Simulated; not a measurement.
What DFT gives for K$_{4}$BeP$_{2}$

```xyz
7
Lattice="2.8106 4.8681 0.0000 -2.8106 4.8681 0.0000 0.0000 -3.2454 8.5100" Properties=species:S:1:pos:R:3 pbc="T T T"
Be    0.0000    0.0000    0.0000
K     0.0000    3.2454    1.0931
K     0.0000    3.2454    7.4169
P     0.0000    0.0000    2.0386
P     0.0000    6.4909    6.4714
K     0.0000    0.0000    5.3187
K     0.0000    6.4909    3.1913
```

Method: r2SCAN, no spin polarisation; PAW, plane waves to 500 eV, 6×6×6 Γ-centred mesh, fermi-dirac occupations (width 0.092 eV), atoms fixed.

Task: Which element gives electrons and which takes them?

Result: Bader charges in e: K +0.76, Be +1.48, P -2.26. In the mean Be gives up most and P takes most.

Task: Is there a gap, and of what kind?

Result: The gap is 1.47 eV, indirect (the least direct gap found is 1.50 eV). A semilocal functional usually gives too small a gap.

Task: Which atom feels the largest force, and which way?

Result: The largest is on P4 (and as large on other atoms): 0.63 eV/Å, components (0.00, 0.00, -0.63). It makes 0° with the line to a nearest neighbour, Be1 at 2.04 Å, pointing towards it.

Task: What does the stress say?

Result: The pressure is -1.0 GPa (compression positive), so with the atoms held at these fractions the cell would first shrink. The principal stresses -2.0, -0.5, -0.5 GPa differ, so its shape would change too.

Task: Which orbitals make up the band edges?

Result: Within 0.7 eV of the edges, the states project mainly on P p (89 %) below the gap and on K s (60 %) and P s (20 %) above it.

Origin: a known structure type with other elements, at an estimated volume, so it need not be a known compound.

Time and hardware: the run behind this (7 atoms in its input) took 91 s on one thread (processor not recorded). The program was a development build.
